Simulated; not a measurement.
## Mg started in the widest void in zincblende AlP, 65 atoms, charge +1

All numbers come from an electronic-structure code (PAW, plane waves, no spin–orbit coupling) at the single k point (¼, ¼, ¼) without its symmetry partners. The atoms were relaxed with PBEsol in a fixed cell; other functionals are single points on those atoms unless said otherwise. The valence top and gap of the host come from its small cell on a dense mesh, with the band extrema sought between the mesh points, lined up by the mean potential, PBEsol gap 1.45 eV, r²SCAN gap 1.92 eV. The charge correction uses an assumed dielectric constant of 9.8.

Cell: a = 10.940 Å, b = 10.940 Å, c = 10.940 Å, α = 90.00°, β = 90.00°, γ = 90.00°.

Nearest atoms after relaxation, from the placed atom (for vacancies from the middle of the vacant sites): Al at 2.62 Å, Al at 2.62 Å, Al at 2.62 Å, Al at 2.62 Å, P at 2.69 Å, P at 2.69 Å, P at 2.70 Å, P at 2.70 Å.

Chemical potentials μ are those of reference phases of the elements at zero temperature by the same functional (the usual solids, diamond for C, grey Sn, and the molecules H2, N2, O2, F2, Cl2, Br2 and S8).

| functional | E(defect) − E(host) − Σ nμ + q·E_VBM (eV) | monopole (eV) | alignment (eV) | formation energy at E_F = VBM (eV) | moment (μB) | wall time, shared host |
| --- | --- | --- | --- | --- | --- | --- |
| PBEsol | 0.66 | 0.19 | 0.09 | 0.94 | 1.0 | 3.8 s on NVIDIA GB200 (relaxation) |

Q: Estimate the formation energy and moment that r²SCAN gives on these atoms.

A: 1.27 eV at E_F = VBM (0.98 eV before the monopole term 0.19 eV and the alignment 0.10 eV), moment 1.0 μB.

Q: How does the monopole term follow by hand for this cubic cell?

A: q²·α·e²/(4πε₀)/(2εL) with the Madelung constant α = 2.837 and e²/4πε₀ = 14.40 eV·Å: 1 × 2.837 × 14.40 / (2 × 9.8 × 10.940) = 0.19 eV.

r²SCAN one-electron levels near the gap (the ten most localised at most), from the host's valence top, not corrected for the charge's images:

```
level (eV)  spin  filling  atoms sharing it  element of the atom with most weight
     -0.13    up     1.00              49.8                                spread
     -0.13    up     1.00              49.8                                spread
     -0.12  down     1.00              49.8                                spread
     -0.12  down     1.00              49.8                                spread
      2.12    up     1.00              46.8                                spread
```

The charge may sit partly in a band of the host, at the cell's one k point and not at the band edge; then the formation energy is too high and the charge correction doesn't apply as it stands.

All elements are taken at their own reference at once; growth conditions shift these energies, within the limits that competing phases set.

One k point and a cell of this size can leave errors of several tenths of an eV in such numbers.
